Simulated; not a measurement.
## Notes on VO

```
CELL_PARAMETERS angstrom
0.00000 2.18206 2.18206
2.18206 0.00000 2.18206
2.18206 2.18206 0.00000
ATOMIC_POSITIONS crystal
V 0.00000 0.00000 0.00000
O 0.50000 0.50000 0.50000
```

The numbers come from plane-wave PAW DFT: r2SCAN, with U_eff = 3.88 eV on V d (all-electron-ortho-atomic projectors), collinear spin, 500 eV, 9×9×9 Γ-centred k points, fermi-dirac occupations (width 0.0107 eV). Nothing was relaxed.

Magnetic state (reached from a saved solution, and it need not be the lowest): V1 down.

Problem. What does the stress say?

Solution. The pressure is 9.1 GPa (compression positive), so with the atoms held at these fractions the cell would first expand.

Problem. Which element gives electrons and which takes them?

Solution. Bader charges in e: V +1.51, O -1.51. In the mean V gives up most and O takes most.

Problem. What is the band gap?

Solution. The gap is 2.52 eV, indirect or between spins (the least direct gap found is 4.57 eV).

Problem. Describe some of the short contacts.

Solution. V–O at 2.18 Å: least valence density 0.33 e/Å³ and ELF 0.05 there. Both are smooth PAW fields, read partly inside the augmentation spheres.

Problem. Give the spin moments.

Solution. V1 -2.75 μB of spin moment in Bader basins; net size 3.00 μB a cell.

Origin: a known structure type with other elements, at an estimated volume, so it need not be a known compound.

Cost: the run behind this (2 atoms in its input) took 14 s (wall time) on one thread (processor not recorded). The program was a development build.
